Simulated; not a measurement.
SnSSe (Janus 1T monolayer) at its r2SCAN geometry, run at 4 levels of theory. No magnetic order and no zero-point or thermal motion; the cell was built from a prototype and may be hypothetical.

The PBE+SOC input:
```yaml
crystal:
  lattice:
    - [3.7536165492, 0.0, 0.0]
    - [-1.8768082746, 3.2507272877, 0.0]
    - [0.0, 0.0, 29.876475856]
  atoms:
    - { symbol: Sn, position: [0.0, 0.0, 0.3029443765] }
    - { symbol: S, position: [0.3333333333, 0.6666666667, 0.3511709074] }
    - { symbol: Se, position: [0.6666666667, 0.3333333333, 0.2496057618] }
  periodic: [true, true, false]
kpoints:
  mp_grid: { grid: [12, 12, 1] }
  band_path:
    path:
      - [0.0, 0.0, 0.0]
      - [0.5, 0.0, 0.0]
      - [0.3333333333, 0.3333333333, 0.0]
      - [0.05, 0.0, 0.0]
    npoints: 1
hamiltonian:
  xc: pbe
scf:
  occupations: { method: fermi_dirac, width: 0.02 }
  n_extra_bands: 8
magnetization:
  noncollinear: true
  spin_orbit: true
output:
  forces: true
  stress: true
  eigenvalues: true
```

Main results, then, where recorded, the levels near the gap in eV from the Fermi energy (columns number the bands from 0), one row a point of the path (Γ, M, K, Γ–M (0.10)):
```
Crystal: 3 atoms, lattice volume = 364.552 Å³
Symmetry: 6 space group operations + 6 with time reversal
Magnetic group: BNS 156.50 (UNI 1280)
```
```
Basis set: ecut = 420 eV, 7155 PW (Γ)
k-points: 19 of 144 (time reversal used)
SCF converged after 9 iterations
Free energy (F): -12398.687576 eV
Fermi energy:    -5.659329 eV
--- Forces (eV/Å), atoms counted from 1 ---
  atom   1  Sn      0.00000      0.00000      0.05580
  atom   2  S       0.00000      0.00000      0.27208
  atom   3  Se      0.00000      0.00000    -0.32790
--- 2D stress c σ (N/m, compression-positive) ---
        1.203180       0.000000       0.000000
        0.000000       1.203180       0.000000
        0.000000       0.000000       0.000000
  P = ½ c Tr σ = 1.2032 N/m
```
```tsv
band_30	band_31	band_32	band_33	band_34	band_35	band_36	band_37	band_38	band_39	band_40	band_41
-1.437	-1.437	-0.713	-0.713	-0.442	-0.442	1.225	1.225	2.705	2.705	4.092	4.092
-2.823	-2.823	-1.329	-1.329	-0.963	-0.963	0.464	0.464	3.705	3.705	5.171	5.171
-3.962	-3.887	-1.579	-1.474	-1.369	-1.351	1.541	1.613	4.901	5.023	5.093	5.227
-1.531	-1.519	-0.828	-0.802	-0.519	-0.512	1.350	1.393	2.877	2.894	4.085	4.087
```

With PBE+SOC the valence top lies at Γ and the conduction bottom at M, 0.91 eV higher; the smallest vertical gap, at M, is 1.43 eV.

Question: In the first input these blocks are replaced (the band path and keys that only write files left aside):
```yaml
hamiltonian:
  xc: r2scan
scf:
  occupations: { method: fixed }
  n_extra_bands: 4
```
(magnetization left out)
What comes out?

Answer:
```
Basis set: ecut = 500 eV, 9193 PW (Γ)
k-points: 19 of 144 (time reversal used)
SCF converged after 8 iterations
Free energy (F): -12423.868761 eV
Fermi energy:    -6.559825 eV
--- Forces (eV/Å), atoms counted from 1 ---
  atom   1  Sn      0.00000      0.00000      0.00182
  atom   2  S       0.00000      0.00000    -0.00015
  atom   3  Se      0.00000      0.00000    -0.00166
--- 2D stress c σ (N/m, compression-positive) ---
        0.002687       0.000000       0.000000
        0.000000       0.002687       0.000000
        0.000000       0.000000       0.000000
  P = ½ c Tr σ = 0.0027 N/m
```
```tsv
band_15	band_16	band_17	band_18	band_19	band_20
-0.950	0.000	0.000	2.228	3.874	5.290
-2.319	-0.740	-0.407	1.338	4.816	6.317
-3.429	-0.949	-0.805	2.480	6.150	6.265
-1.012	-0.170	0.000	2.364	4.050	5.233
```
r2SCAN gives an indirect gap of 1.34 eV, from Γ–M (0.10 of the way from Γ) to M; the least direct gap is 1.74 eV at M. The mean stress is close to zero (0.00 N/m).

HSE06. Against the first input these blocks differ (the band path and keys that only write files left aside):
```yaml
kpoints:
  mp_grid: { grid: [6, 6, 1] }
hamiltonian:
  xc: hse06
scf:
  occupations: { method: fixed }
  n_extra_bands: 4
```
(magnetization left out)

```
Basis set: ecut = 420 eV, 7155 PW (Γ)
k-points: 7 of 36 (time reversal used)
Exchange kernel: α = 0.2500, screened, ω = 0.2079 Å⁻¹, Wigner–Seitz truncation, v(0) = 1046.5612 eV·Å³, q-mesh 6×6×1
hybrid outer 1: dexx = +1.182e-2 eV, tail = 1.00e-4 eV
hybrid outer 2: dexx = +6.498e-7 eV, tail = 2.55e-8 eV, Δε = 3.22e-3 eV, ΔF = 1.35e-2 eV/Å
hybrid outer 3: dexx = +3.786e-10 eV, tail = 5.77e-10 eV, Δε = 5.27e-5 eV, ΔF = 1.21e-4 eV/Å
hybrid SCF converged: 3 outer / 15 inner (+5 warm-up)
Free energy (F): -12402.550354 eV
Fermi energy:    -6.796937 eV
--- Forces (eV/Å), atoms counted from 1 ---
  atom   1  Sn      0.00000      0.00000      0.02174
  atom   2  S       0.00000      0.00000    -0.18413
  atom   3  Se      0.00000      0.00000      0.16238
--- 2D stress c σ (N/m, compression-positive) ---
       -0.527269       0.000000       0.000000
        0.000000      -0.527269       0.000000
        0.000000       0.000000       0.000000
  P = ½ c Tr σ = -0.5273 N/m
```
```tsv
band_15	band_16	band_17	band_18	band_19	band_20
-1.036	0.000	0.000	2.599	4.171	5.823
-2.553	-0.856	-0.444	1.747	5.191	6.658
-3.684	-1.087	-0.888	2.979	6.560	6.717
-1.101	-0.181	0.000	2.746	4.360	5.723
```

HSE06 gives an indirect gap of 1.75 eV, from Γ–M (0.10 of the way from Γ) to M; the least direct gap is 2.19 eV at M. The mean in-plane stress at these positions is -0.5 N/m, compression counted positive. The stress of a hybrid is loosely converged here.

PBE0. Against the first input these blocks differ (the band path and keys that only write files left aside):
```yaml
kpoints:
  mp_grid: { grid: [6, 6, 1] }
hamiltonian:
  xc: pbe0
scf:
  occupations: { method: fixed }
  n_extra_bands: 4
```
(magnetization left out)

```
Basis set: ecut = 420 eV, 7155 PW (Γ)
k-points: 7 of 36 (time reversal used)
Exchange kernel: α = 0.2500, full range, Wigner–Seitz truncation, v(0) = 18898.8433 eV·Å³, q-mesh 6×6×1
hybrid outer 1: dexx = +1.731e-2 eV, tail = 1.16e-4 eV
hybrid outer 2: dexx = +1.580e-6 eV, tail = 4.96e-8 eV, Δε = 3.67e-3 eV, ΔF = 1.24e-2 eV/Å
hybrid outer 3: dexx = +6.444e-10 eV, tail = 4.67e-10 eV, Δε = 4.15e-5 eV, ΔF = 1.75e-4 eV/Å
hybrid SCF converged: 3 outer / 18 inner (+5 warm-up)
Free energy (F): -12401.925569 eV
Fermi energy:    -7.142922 eV
--- Forces (eV/Å), atoms counted from 1 ---
  atom   1  Sn      0.00000      0.00000      0.02489
  atom   2  S       0.00000      0.00000    -0.20728
  atom   3  Se      0.00000      0.00000      0.18241
--- 2D stress c σ (N/m, compression-positive) ---
       -0.614064       0.000000       0.000000
        0.000000      -0.614064       0.000000
        0.000000       0.000000       0.000000
  P = ½ c Tr σ = -0.6141 N/m
```
```tsv
band_15	band_16	band_17	band_18	band_19	band_20
-1.053	0.000	0.000	3.260	4.844	6.533
-2.600	-0.885	-0.456	2.427	5.884	7.366
-3.742	-1.121	-0.914	3.688	7.273	7.432
-1.119	-0.181	0.001	3.408	5.034	6.425
```

PBE0 gives an indirect gap of 2.43 eV, from Γ–M (0.10 of the way from Γ) to M; the least direct gap is 2.88 eV at M. The mean in-plane stress at these positions is -0.6 N/m, compression counted positive. (The program warns that its thresholds are loose for a hybrid's stress.)

The hybrids run on coarser meshes, which limits their stresses and small splittings of levels.

Totals of different functionals, or with and without spin-orbit coupling, can't be compared.

Only the levels marked +SOC include spin-orbit coupling.

The meshes of the hybrids are coarse, so their gaps aren't converged to the digits shown.
